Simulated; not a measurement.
Stability of a relaxed cell of La3Bi

Atoms and cell were relaxed at zero pressure (-0.4 % in volume from the start). The relaxed cell:

```
CELL_PARAMETERS angstrom
5.07077 0.00000 0.00000
0.00000 5.07077 0.00000
0.00000 0.00000 5.07077
ATOMIC_POSITIONS crystal
Bi 0.00000 0.00000 0.00000
La 0.00000 0.50000 0.50000
La 0.50000 0.00000 0.50000
La 0.50000 0.50000 0.00000
```

Space group Pm-3m (No. 221); conventional cell a = 5.071 Å, b = 5.071 Å, c = 5.071 Å, α = 90.00°, β = 90.00°, γ = 90.00°.

All energies were calculated with an electronic-structure code (r2SCAN; 500 eV; 7×7×7 Γ-centred mesh; fermi-dirac occupations of width 0.100 eV). Spin: none; no U, no spin-orbit coupling.

Where does it lie against the elements?

-0.605 eV an atom at 0 K against the elements' lowest computed crystals and the free molecules of gases, with no empirical correction.

Does it lie on the convex hull?

Among the phases that we computed and relaxed alike, the lowest mixture with other formulas is 25 % La + 75 % La$_{2}$Bi (shares of atoms). The cell lies 77 meV an atom above it, so it would gain by splitting into them.

The start was: a known structure type with other elements put in, at an estimated volume. An invented cell need not be a known compound.

Caveats: differences under 20 meV an atom lie within the error of meshes and cutoff; the relaxation keeps the start's symmetry, so a distorted cell may lie lower; no spin-orbit coupling, which can move compounds of heavy elements by tens of meV.

Time and hardware: the run behind this (4 atoms in its input) needed 28 s on 2 threads of Arm Neoverse V2. Launch command: `dft run input.yaml --threads 2 --pin off --max-ram 3584MiB --backend cpu --events-out ev --progress --plain --runs-dir out`. The host was shared, and the program was a development build.
